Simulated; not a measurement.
# PdSb (zincblende): equation of state

How stiff is PdSb (zincblende)? Energies and pressures are computed at volumes on both sides of the relaxed cell and fitted. The cell was built by placing the elements on the sites of a structure type; the runs don't test whether it is the stable form.

Program: an electronic-structure code. Level of theory: DFT r²SCAN, scalar-relativistic, plane waves, PAW. These are calculated values, not measurements.

3 further runs of the same task are left out: 2 that didn't finish, 1 set aside as unsound or not needed. Runs told in other sessions of the task aren't counted.

### 1 The starting structure

It takes space group F-43m (No. 216, cubic). The conventional cell has a = 5.956 Å, b = 5.956 Å, c = 5.956 Å, α = 90.00°, β = 90.00°, γ = 90.00°. Around Pd (site symmetry -43m) lie 4 Sb at 2.58 Å. Around Sb (site symmetry -43m) lie 4 Pd at 2.58 Å.

Structure file:

```cif
data_structure
_symmetry_space_group_name_H-M 'P 1'
_symmetry_Int_Tables_number 1
_cell_length_a 4.2113
_cell_length_b 4.2113
_cell_length_c 4.2113
_cell_angle_alpha 60.000
_cell_angle_beta 60.000
_cell_angle_gamma 60.000
_cell_volume 52.81
loop_
_atom_site_label
_atom_site_type_symbol
_atom_site_fract_x
_atom_site_fract_y
_atom_site_fract_z
_atom_site_occupancy
Pd1 Pd 0.00000 0.00000 0.00000 1
Sb1 Sb 0.25000 0.25000 0.25000 1
```

An earlier run at r²SCAN left this cell at 26.406 Å³/atom and 0.01 GPa (10×10×10 mesh).

Volume factors to run: 0.980, 1.020, 0.960, 1.040, 1.070.

### 2 At 0.980 of the relaxed volume

input.yaml reads:

```yaml
crystal:
  lattice:
    - [0.0, 2.9578557364, 2.9578557364]
    - [2.9578557364, 0.0, 2.9578557364]
    - [2.9578557364, 2.9578557364, 0.0]
  atoms:
    - { symbol: Pd, position: [0.0, 0.0, 0.0] }
    - { symbol: Sb, position: [0.25, 0.25, 0.25] }
basis:
  ecutwfc: 500
  ecutrho_ratio: 4
kpoints:
  mp_grid: { grid: [10, 10, 10] }
hamiltonian:
  xc: r2scan
scf:
  occupations: { method: gaussian, width: 0.05 }
output:
  forces: true
  stress: true
  eigenvalues: true
```

On the command line:

```sh
dft run input.yaml --threads 2 --pin off --max-ram 2662MiB --backend cpu --events-out ev --progress --plain --runs-dir out
```

The program printed (excerpt; [...] marks lines left out):

```text
Warning: RAYON_NUM_THREADS=2 ignored (pool sized by the plan → 2); use --threads N
[...]
Pseudopotentials: kind: paw
Pseudopotential: Pd, paw, valence charge 18, recommended cutoff 500 eV (meta_gga), Pd.paw
Pseudopotential: Sb, paw, valence charge 15, recommended cutoff 500 eV (meta_gga), Sb.paw
Functional definition: r2SCAN
[...]
Crystal: 2 atoms, lattice volume = 51.756 Å³
Basis set: ecut = 500 eV, 1363 PW (Γ), exchange–correlation on 128×128×128 points (64 copies of the dense FFT grid, shifted against one another)
Bands: 21, of which v1, the nominal top of the filled ones, is band 17 counted from 1 (16 counted from 0)
Symmetry: 24 space group operations
Space group: F-43m (ITA 216), of the structure as read, at distance tolerance 3.7e-5 Å
k-points: 47 of 1000 (time reversal used)
[...]
SCF iter   1: F=—  HF=-13484.920052 eV  |F-HF|=—  |Δ(HF+E_count)|=         —  Δρ=7.24e-3  dr2=1.01e-2  dr2_τ=1.31e-2  ethr=1.77e-3  ⟨swp⟩=6.3  Hψ=4986  notcnv=0
[...]
SCF iter   8: F=-13484.937795 eV  HF=-13484.937795 eV  |F-HF|=3.74e-9  |Δ(HF+E_count)|=   5.38e-9  Δρ=5.84e-6  dr2=1.37e-8  dr2_τ=2.42e-10  ethr=3.03e-10  ⟨swp⟩=7.6  Hψ=4043  notcnv=0
[...]
SCF converged after 8 iterations
Free energy (F): -13484.937795 eV
[...]
E sigma→0 (E₀):  -13484.937283 eV
Entropy (-TS):   -0.001024 eV (-0.512 meV/atom)
Fermi energy:    10.540172 eV
[...]
--- Forces (eV/Å), atoms counted from 1 ---
  atom   1  Pd    -0.00000000    -0.00000000     0.00000000
  atom   2  Sb    -0.00000000     0.00000000    -0.00000000
[...]
--- Stress (GPa, compression-positive) ---
        1.722844       0.000000       0.000000
        0.000000       1.722844      -0.000000
        0.000000      -0.000000       1.722844
  P = ⅓ Tr σ = 1.7228 GPa (17.228 kbar)
--- Band table (eV; the first three rows and the last of 47) ---
  k-point 0: bands = ["-76.6880", "-41.6042", "-41.6042", "-41.6042", "-19.2097", "-19.2097", "-19.2097", "-19.1826", "-19.1826", "-0.5554", "6.0043", "6.0043", "6.0043", "7.3597", "7.3597", "14.3790", "14.3790", "14.3790", "15.4185", "17.4253", "17.4253"]
[...]
```

Run time: 4.8 s. Hardware: 2 threads of Arm Neoverse V2, shared host; peak memory 0.51 GiB.

In short: volume 25.878 Å³/atom, pressure 1.72 GPa, no gap.

### 3 At 1.020 of the relaxed volume

Changes to input.yaml since step 2:

```diff
@@ -2,5 +2,5 @@
   lattice:
-    - [0.0, 2.9578557364, 2.9578557364]
-    - [2.9578557364, 0.0, 2.9578557364]
-    - [2.9578557364, 2.9578557364, 0.0]
+    - [0.0, 2.9975632361, 2.9975632361]
+    - [2.9975632361, 0.0, 2.9975632361]
+    - [2.9975632361, 2.9975632361, 0.0]
   atoms:
```

On the command line:

```sh
dft run input.yaml --threads 2 --pin off --max-ram 2662MiB --backend cpu --events-out ev --progress --plain --runs-dir out
```

The program printed (excerpt; [...] marks lines left out):

```text
Warning: RAYON_NUM_THREADS=2 ignored (pool sized by the plan → 2); use --threads N
[...]
[... 4 set-up lines as earlier in the session ...]
[...]
Crystal: 2 atoms, lattice volume = 53.869 Å³
Basis set: ecut = 500 eV, 1363 PW (Γ), exchange–correlation on 128×128×128 points (64 copies of the dense FFT grid, shifted against one another)
Bands: 21, of which v1, the nominal top of the filled ones, is band 17 counted from 1 (16 counted from 0)
[... 1 set-up line as earlier in the session ...]
Space group: F-43m (ITA 216), of the structure as read, at distance tolerance 3.8e-5 Å
k-points: 47 of 1000 (time reversal used)
[...]
SCF iter   1: F=—  HF=-13484.919619 eV  |F-HF|=—  |Δ(HF+E_count)|=         —  Δρ=7.26e-3  dr2=1.09e-2  dr2_τ=1.21e-2  ethr=1.77e-3  ⟨swp⟩=6.3  Hψ=4962  notcnv=0
[...]
SCF iter   8: F=-13484.938360 eV  HF=-13484.938360 eV  |F-HF|=1.84e-9  |Δ(HF+E_count)|=   6.46e-8  Δρ=5.15e-6  dr2=2.06e-8  dr2_τ=3.43e-10  ethr=3.03e-10  ⟨swp⟩=7.8  Hψ=4086  notcnv=0
[...]
SCF converged after 8 iterations
Free energy (F): -13484.938360 eV
[...]
E sigma→0 (E₀):  -13484.937855 eV
Entropy (-TS):   -0.001010 eV (-0.505 meV/atom)
Fermi energy:    9.915130 eV
[...]
--- Forces (eV/Å), atoms counted from 1 ---
  atom   1  Pd    -0.00000000    -0.00000000     0.00000000
  atom   2  Sb    -0.00000000     0.00000000     0.00000000
[...]
--- Stress (GPa, compression-positive) ---
       -1.510171      -0.000000       0.000000
        0.000000      -1.510171      -0.000000
        0.000000      -0.000000      -1.510171
  P = ⅓ Tr σ = -1.5102 GPa (-15.102 kbar)
--- Band table (eV; the first three rows and the last of 47) ---
  k-point 0: bands = ["-77.1961", "-42.1077", "-42.1077", "-42.1077", "-19.8132", "-19.8132", "-19.8132", "-19.7890", "-19.7890", "-0.9680", "5.5705", "5.5705", "5.5705", "6.8747", "6.8747", "13.5330", "13.5330", "13.5330", "14.5568", "16.7034", "16.7034"]
[...]
```

It took 5.5 s on 2 threads of Arm Neoverse V2, shared host; peak memory 0.51 GiB.

In short: volume 26.934 Å³/atom, pressure -1.51 GPa, metallic.

### 4 At 0.960 of the relaxed volume

Changes to input.yaml since step 3:

```diff
@@ -2,5 +2,5 @@
   lattice:
-    - [0.0, 2.9975632361, 2.9975632361]
-    - [2.9975632361, 0.0, 2.9975632361]
-    - [2.9975632361, 2.9975632361, 0.0]
+    - [0.0, 2.9375958147, 2.9375958147]
+    - [2.9375958147, 0.0, 2.9375958147]
+    - [2.9375958147, 2.9375958147, 0.0]
   atoms:
```

On the command line:

```sh
dft run input.yaml --threads 2 --pin off --max-ram 2662MiB --backend cpu --events-out ev --progress --plain --runs-dir out
```

The program printed (excerpt; [...] marks lines left out):

```text
Warning: RAYON_NUM_THREADS=2 ignored (pool sized by the plan → 2); use --threads N
[...]
[... 4 set-up lines as earlier in the session ...]
[...]
Crystal: 2 atoms, lattice volume = 50.700 Å³
Basis set: ecut = 500 eV, 1243 PW (Γ), exchange–correlation on 128×128×128 points (64 copies of the dense FFT grid, shifted against one another)
Bands: 21, of which v1, the nominal top of the filled ones, is band 17 counted from 1 (16 counted from 0)
[... 2 set-up lines as earlier in the session ...]
k-points: 47 of 1000 (time reversal used)
[...]
SCF iter   1: F=—  HF=-13484.902843 eV  |F-HF|=—  |Δ(HF+E_count)|=         —  Δρ=7.23e-3  dr2=9.75e-3  dr2_τ=1.38e-2  ethr=1.77e-3  ⟨swp⟩=6.3  Hψ=4984  notcnv=0
[...]
SCF iter   8: F=-13484.920195 eV  HF=-13484.920195 eV  |F-HF|=1.82e-9  |Δ(HF+E_count)|=   1.88e-9  Δρ=4.80e-6  dr2=9.51e-9  dr2_τ=1.96e-10  ethr=3.03e-10  ⟨swp⟩=4.5  Hψ=3104  notcnv=0
[...]
SCF converged after 8 iterations
Free energy (F): -13484.920195 eV
[...]
E sigma→0 (E₀):  -13484.919687 eV
Entropy (-TS):   -0.001015 eV (-0.507 meV/atom)
Fermi energy:    10.873464 eV
[...]
--- Forces (eV/Å), atoms counted from 1 ---
  atom   1  Pd    -0.00000000    -0.00000000    -0.00000000
  atom   2  Sb    -0.00000000    -0.00000000     0.00000000
[...]
--- Stress (GPa, compression-positive) ---
        3.652597       0.000000       0.000000
        0.000000       3.652597      -0.000000
        0.000000      -0.000000       3.652597
  P = ⅓ Tr σ = 3.6526 GPa (36.526 kbar)
--- Band table (eV; the first three rows and the last of 47) ---
  k-point 0: bands = ["-76.4181", "-41.3369", "-41.3369", "-41.3369", "-18.8906", "-18.8906", "-18.8906", "-18.8619", "-18.8619", "-0.3370", "6.2349", "6.2349", "6.2349", "7.6172", "7.6172", "14.8291", "14.8291", "14.8291", "15.8736", "17.8097", "17.8097"]
[...]
```

Run time: 5.2 s. Hardware: 2 threads of Arm Neoverse V2, shared host; peak memory 0.5 GiB.

This gives: volume 25.350 Å³/atom, pressure 3.65 GPa, a metal on this mesh.

### 5 Scaling the volume by 1.040

Changes to input.yaml since step 4:

```diff
@@ -2,5 +2,5 @@
   lattice:
-    - [0.0, 2.9375958147, 2.9375958147]
-    - [2.9375958147, 0.0, 2.9375958147]
-    - [2.9375958147, 2.9375958147, 0.0]
+    - [0.0, 3.0170284779, 3.0170284779]
+    - [3.0170284779, 0.0, 3.0170284779]
+    - [3.0170284779, 3.0170284779, 0.0]
   atoms:
@@ -21 +21,5 @@
   eigenvalues: true
+  write_density: true
+  write_potential: true
+  elf: true
+  volumetric_format: npy
```

On the command line:

```sh
dft run input.yaml --threads 2 --pin off --max-ram 2662MiB --backend cpu --events-out ev --progress --plain --runs-dir out
```

The program printed (excerpt; [...] marks lines left out):

```text
Warning: RAYON_NUM_THREADS=2 ignored (pool sized by the plan → 2); use --threads N
[...]
[... 4 set-up lines as earlier in the session ...]
[...]
Crystal: 2 atoms, lattice volume = 54.925 Å³
Basis set: ecut = 500 eV, 1411 PW (Γ), exchange–correlation on 128×128×128 points (64 copies of the dense FFT grid, shifted against one another)
Bands: 21, of which v1, the nominal top of the filled ones, is band 17 counted from 1 (16 counted from 0)
[... 2 set-up lines as earlier in the session ...]
k-points: 47 of 1000 (time reversal used)
[...]
SCF iter   1: F=—  HF=-13484.904573 eV  |F-HF|=—  |Δ(HF+E_count)|=         —  Δρ=7.28e-3  dr2=1.14e-2  dr2_τ=1.17e-2  ethr=1.77e-3  ⟨swp⟩=6.3  Hψ=4942  notcnv=0
[...]
SCF iter   8: F=-13484.923875 eV  HF=-13484.923875 eV  |F-HF|=3.39e-9  |Δ(HF+E_count)|=   6.94e-8  Δρ=5.68e-6  dr2=2.62e-8  dr2_τ=3.91e-10  ethr=3.03e-10  ⟨swp⟩=11.9  Hψ=6672  notcnv=0
[...]
SCF converged after 8 iterations
Free energy (F): -13484.923875 eV
[...]
E sigma→0 (E₀):  -13484.923334 eV
Entropy (-TS):   -0.001082 eV (-0.541 meV/atom)
Fermi energy:    9.620400 eV
[...]
--- Forces (eV/Å), atoms counted from 1 ---
  atom   1  Pd    -0.00000000    -0.00000000    -0.00000000
  atom   2  Sb    -0.00000000     0.00000000    -0.00000000
[...]
--- Stress (GPa, compression-positive) ---
       -2.852754      -0.000000       0.000000
       -0.000000      -2.852754      -0.000000
        0.000000      -0.000000      -2.852754
  P = ⅓ Tr σ = -2.8528 GPa (-28.528 kbar)
--- Band table (eV; the first three rows and the last of 47) ---
  k-point 0: bands = ["-77.4347", "-42.3446", "-42.3446", "-42.3446", "-20.0983", "-20.0983", "-20.0983", "-20.0756", "-20.0756", "-1.1630", "5.3666", "5.3666", "5.3666", "6.6462", "6.6462", "13.1352", "13.1352", "13.1352", "14.1486", "16.3640", "16.3640"]
[...]
```

Run time: 7.3 s. Hardware: 2 threads of Arm Neoverse V2, shared host; peak memory 0.5 GiB.

This gives: volume 27.462 Å³/atom, pressure -2.85 GPa, no gap.

Axes a, b and c in the maps are those of this run's conventional cell (a, b, c = 6.034, 6.034, 6.034 Å).

Density in a lattice plane of the grid's cell (edges 6.03 and 6.03 Å, at 0.000 of the third edge), which holds Pd.

Ten even steps from '0' (0.02 e/Å³) to '9' (13.82 e/Å³):
```
874100000000000000000147
431000000000000000000013
000000000000000000000000
000000000000000000000000
000000000000000000000000
000000000000000000000000
000000000000000000000000
000000000013431000000000
000000000147874100000000
000000000159995100000000
000000000147874100000000
000000000013431000000000
000000000000000000000000
000000000000000000000000
000000000000000000000000
000000000000000000000000
000000000000000000000000
431000000000000000000013
874100000000000000000147
995100000000000000000159
```
Columns run along the first of these edges and rows up along the second, over one cell in 24 and 20 even steps from the bottom left corner. Atoms in the plane (fractional): Pd at (0.00, 0.00), Pd at (0.50, 0.50).

ELF in the same plane.

Ten even steps from '0' (0.02) to '9' (0.55):
```
789853332100000123335898
998544443210001234444589
764445665321112356654446
434457776532223567775443
334567776543334567776543
223567775443434457776532
112356654446764445665321
001234444589998544443210
000123335898789853332100
000012335996369953321000
000123335898789853332100
001234444589998544443210
112356654446764445665321
223567775443434457776532
334567776543334567776543
434457776532223567775443
764445665321112356654446
998544443210001234444589
789853332100000123335898
369953321000000012335996
```
Columns run along the first of these edges and rows up along the second, over one cell in 24 and 20 even steps from the bottom left corner. Atoms in the plane (fractional): Pd at (0.00, 0.00), Pd at (0.50, 0.50).

Both are smooth fields of the valence electrons: close to the nuclei they are not physical.

Outside the cores ELF peaks at 0.48 beside Sb, off the lines to its neighbours, 1.3 Å from Sb.

ELF in the plane through atom 1 (Pd) and two of its nearest Sb neighbours, 7.2 Å on a side, that atom in the middle and its first bond to the right.

Values, 10 rows by 13 columns:
```
0.29 0.24 0.23 0.43 0.42 0.42 0.46 0.20 0.05 0.08 0.18 0.20 0.17
0.44 0.55 0.29 0.37 0.05 0.03 0.35 0.40 0.06 0.02 0.05 0.07 0.06
0.52 0.52 0.28 0.39 0.13 0.09 0.36 0.39 0.07 0.04 0.08 0.11 0.08
0.19 0.16 0.19 0.39 0.46 0.42 0.30 0.23 0.24 0.43 0.43 0.45 0.40
0.07 0.05 0.04 0.11 0.18 0.49 0.46 0.50 0.35 0.34 0.05 0.10 0.38
0.08 0.05 0.03 0.10 0.18 0.51 0.47 0.49 0.35 0.34 0.05 0.10 0.38
0.44 0.21 0.05 0.07 0.18 0.21 0.19 0.16 0.24 0.45 0.45 0.42 0.31
0.33 0.45 0.09 0.03 0.06 0.09 0.08 0.05 0.05 0.14 0.20 0.51 0.52
0.31 0.45 0.09 0.02 0.05 0.07 0.06 0.04 0.04 0.13 0.21 0.55 0.45
0.40 0.26 0.19 0.33 0.45 0.46 0.38 0.15 0.04 0.09 0.20 0.22 0.19
```
Atoms in the plane (Å from the middle): Sb (2.6, 0.0), Pd (3.5, -2.5), Sb (-0.9, 2.5), Pd (0.0, 0.0), Pd (-3.5, 2.5).

### 6 Volume × 1.070

input.yaml reads:

```yaml
crystal:
  lattice:
    - [0.0, 3.0457638119, 3.0457638119]
    - [3.0457638119, 0.0, 3.0457638119]
    - [3.0457638119, 3.0457638119, 0.0]
  atoms:
    - { symbol: Pd, position: [0.0, 0.0, 0.0] }
    - { symbol: Sb, position: [0.25, 0.25, 0.25] }
basis:
  ecutwfc: 500
  ecutrho_ratio: 4
kpoints:
  mp_grid: { grid: [10, 10, 10] }
hamiltonian:
  xc: r2scan
scf:
  occupations: { method: gaussian, width: 0.05 }
output:
  forces: true
  stress: true
  eigenvalues: true
```

On the command line:

```sh
dft run input.yaml --threads 2 --pin off --max-ram 2662MiB --backend cpu --events-out ev --progress --plain --runs-dir out
```

The program printed (excerpt; [...] marks lines left out):

```text
Warning: RAYON_NUM_THREADS=2 ignored (pool sized by the plan → 2); use --threads N
[...]
[... 4 set-up lines as earlier in the session ...]
[...]
Crystal: 2 atoms, lattice volume = 56.509 Å³
Basis set: ecut = 500 eV, 1459 PW (Γ), exchange–correlation on 128×128×128 points (64 copies of the dense FFT grid, shifted against one another)
Bands: 21, of which v1, the nominal top of the filled ones, is band 17 counted from 1 (16 counted from 0)
[... 2 set-up lines as earlier in the session ...]
k-points: 47 of 1000 (time reversal used)
[...]
SCF iter   1: F=—  HF=-13484.866706 eV  |F-HF|=—  |Δ(HF+E_count)|=         —  Δρ=7.28e-3  dr2=1.20e-2  dr2_τ=1.12e-2  ethr=1.77e-3  ⟨swp⟩=6.3  Hψ=4949  notcnv=0
[...]
SCF iter   8: F=-13484.886905 eV  HF=-13484.886905 eV  |F-HF|=2.55e-9  |Δ(HF+E_count)|=   7.27e-8  Δρ=5.64e-6  dr2=2.81e-8  dr2_τ=3.36e-10  ethr=3.03e-10  ⟨swp⟩=7.7  Hψ=4149  notcnv=0
[...]
SCF converged after 8 iterations
Free energy (F): -13484.886905 eV
[...]
E sigma→0 (E₀):  -13484.886287 eV
Entropy (-TS):   -0.001236 eV (-0.618 meV/atom)
Fermi energy:    9.196566 eV
[...]
--- Forces (eV/Å), atoms counted from 1 ---
  atom   1  Pd    -0.00000000    -0.00000000     0.00000000
  atom   2  Sb    -0.00000000    -0.00000000    -0.00000000
[...]
--- Stress (GPa, compression-positive) ---
       -4.570864      -0.000000       0.000000
       -0.000000      -4.570864      -0.000000
        0.000000      -0.000000      -4.570864
  P = ⅓ Tr σ = -4.5709 GPa (-45.709 kbar)
--- Band table (eV; the first three rows and the last of 47) ---
  k-point 0: bands = ["-77.7743", "-42.6819", "-42.6819", "-42.6819", "-20.5071", "-20.5071", "-20.5071", "-20.4863", "-20.4863", "-1.4428", "5.0760", "5.0760", "5.0760", "6.3204", "6.3204", "12.5675", "12.5675", "12.5675", "13.5628", "15.8797", "15.8797"]
[...]
```

Run time: 5.6 s. Hardware: 2 threads of Arm Neoverse V2, shared host; peak memory 0.51 GiB.

Result: volume 28.255 Å³/atom, pressure -4.57 GPa, a metal on this mesh.

### 7 Energy and pressure against volume

Energies have the smearing extrapolated to zero and count from the lowest point.

```tsv
volume (Å³/atom)	energy (meV/atom)	pressure (GPa)	gap (eV)
25.350	11.60	3.65	metal
25.878	2.80	1.72	metal
26.406	0.00	0.01	metal
26.934	2.52	-1.51	metal
27.462	9.78	-2.85	metal
28.255	28.30	-4.57	metal
```

volume (Å³/atom), energy (meV/atom) and a bar:
```
    25.35       11.6 ############
    25.88        2.8 ###
    26.41        0.0 
    26.93        2.5 ###
    27.46        9.8 ##########
    28.25       28.3 ##############################
```

### 8 Outcome

| quantity | value |
| --- | --- |
| V0 | 26.409 Å³/atom |
| B0 | 81 GPa |
| B0′ | 5.1 |
| scatter of the fit | 0.006 meV/atom |

In words: The fitted minimum lies at 26.41 Å³/atom, and the bulk modulus is 81 GPa. One per cent of compression takes about 0.81 GPa. These are values at 0 K without zero-point motion. Spin–orbit coupling is left out, though the cell holds Sb; it can open a gap where p bands cross.
